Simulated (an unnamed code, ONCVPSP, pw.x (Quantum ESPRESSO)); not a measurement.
## Equation-of-state test of one ONCV potential (C)

- Element: C (Z = 6)
- Generator: ONCVPSP 4.0.1.1 (patched build)
- Type: optimised norm-conserving Vanderbilt (ONCV)
- Functional: PBE
- Relativity: scalar-relativistic
- Frozen core: [He]
- Valence charge: 4
- Reference configuration: 2s2 2p1.5 (charge +0.5)
- Partial waves: 2s: rc 1.05 bohr, ncon 4, nbas 8, qcut 7.7 1/bohr, 1 projector; 2p: rc 2.20 bohr, ncon 3, nbas 6, qcut 6.2 1/bohr, 2 projectors, debl 0.6 Ha
- Local potential: polynomial inside 0.95 bohr (lpopt 5, dvloc0 0 Ha)
- Core correction: Teter function, fcfact 2.75, rcfact 1.65

Crystal test: bcc C in pw.x 7.5, no spin, 18³ k-points, Fermi–Dirac smearing 0.01 Ry, cutoffs 65/260 Ry. The reference is all-electron LAPW (unnamed code) with the same functional, mesh and smearing; V0 and B0 come from Birch–Murnaghan fits to the pressures at five volumes. Errors are pseudo minus all-electron; Δ is the rms difference of the E(V) curves that follow from these fits, minima aligned, over ±6 % about the mean V0. Mesh and smearing are coarse, so the numbers serve the comparison and aren't converged zero-temperature values; the lattice is a test structure that the element need not adopt.

All-electron: a0 = 2.375 Å (V0 = 6.70 Å³/atom), B0 = 182.8 GPa.

How far does the potential miss the all-electron equation of state?

mean pressure error (GPa): -4.66; a0 (Å): 2.356; a0 error (%): -0.80; B0 error (%): -0.4; Δ (meV/atom): 6.4. The largest radius (2.20 bohr) exceeds half the bond length (1.93 bohr), so the spheres overlap, which is one possible source of error among others. This is a poor potential for the solid.

```json
{"V (Å³/atom)": "6.226", "P all-electron (GPa)": "15.56", "P pseudo (GPa)": "9.80"}
{"V (Å³/atom)": "6.390", "P all-electron (GPa)": "9.46", "P pseudo (GPa)": "4.32"}
{"V (Å³/atom)": "6.554", "P all-electron (GPa)": "4.10", "P pseudo (GPa)": "-0.50"}
{"V (Å³/atom)": "6.718", "P all-electron (GPa)": "-0.60", "P pseudo (GPa)": "-4.72"}
{"V (Å³/atom)": "6.882", "P all-electron (GPa)": "-4.71", "P pseudo (GPa)": "-8.40"}
```

At the middle volume, how do free energy and pressure move when the wave cutoff is lowered (ecutrho kept at four times it)?

| cutoff (Ry) | shift of F (meV/atom) | shift of P (GPa) |
| --- | --- | --- |
| 29 | +348.2 | -23.85 |
| 39 | +77.9 | -8.38 |
| 52 | +6.3 | -1.24 |

The run at the middle volume (195 k-points, 5 iterations) took about 3 s on one core of a shared host (Neoverse-V2, 192 threads, 1485 GiB, load 32).
